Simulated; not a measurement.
Method: DFT PBE, scalar-relativistic, plane waves, PAW. All cells share a 420 eV cutoff and Γ-centred k meshes spaced at most about 0.3 Å⁻¹ (about 0.25 or finer for metals, 2π included). No spin polarisation.

All energies are static (0 K, no zero-point motion).

Two forms of Ca₃Zr₃N₂ were relaxed alike.

A.

Space group P4/mmm (No. 123). a = 3.294 Å, b = 3.294 Å, c = 15.871 Å, α = 90.00°, β = 90.00°, γ = 90.00°
```json
{"atom": "Ca", "site": "2g", "symmetry": "4mm", "x": "0.0000", "y": "0.0000", "z": "0.6989"}
{"atom": "Ca", "site": "1d", "symmetry": "4/mmm", "x": "0.5000", "y": "0.5000", "z": "0.5000"}
{"atom": "Zr", "site": "1a", "symmetry": "4/mmm", "x": "0.0000", "y": "0.0000", "z": "0.0000"}
{"atom": "Zr", "site": "2h", "symmetry": "4mm", "x": "0.5000", "y": "0.5000", "z": "0.8604"}
{"atom": "N", "site": "2g", "symmetry": "4mm", "x": "0.0000", "y": "0.0000", "z": "0.1457"}
```

B.

Space group P-3m1 (No. 164). a = 3.374 Å, b = 3.374 Å, c = 17.412 Å, α = 90.00°, β = 90.00°, γ = 120.00°
```
atom  site  symmetry       x       y       z
  Ca    2d       3m.  0.3333  0.6667  0.6951
  Ca    1b      -3m.  0.0000  0.0000  0.5000
  Zr    2d       3m.  0.6667  0.3333  0.8469
  Zr    1a      -3m.  0.0000  0.0000  0.0000
   N    2c       3m.  0.0000  0.0000  0.7802
```

Question: Which is lower in energy, and by how much?

Answer: A is lower, by 73 meV/atom. A has space group P4/mmm (No. 123), 21.5 Å³/atom and no gap on its mesh; B has space group P-3m1 (No. 164), 21.5 Å³/atom and no gap. Counting Ca or Zr atoms around N (for each partner element, those within 1.25 times its shortest distance or 1.15 times the sum of covalent radii, where it is the nearest in units of that sum or under 1.3), A and B both have N 6. Both come from invented guesses. The lowest form computed isn't among them: it has space group P-3m1 (No. 164), 22.3 Å³/atom and lies 21 meV/atom below the best shown.

Cells relaxed within their symmetry can be saddle points. Some types were kept out of the candidates beforehand, so the set may lack a known form.
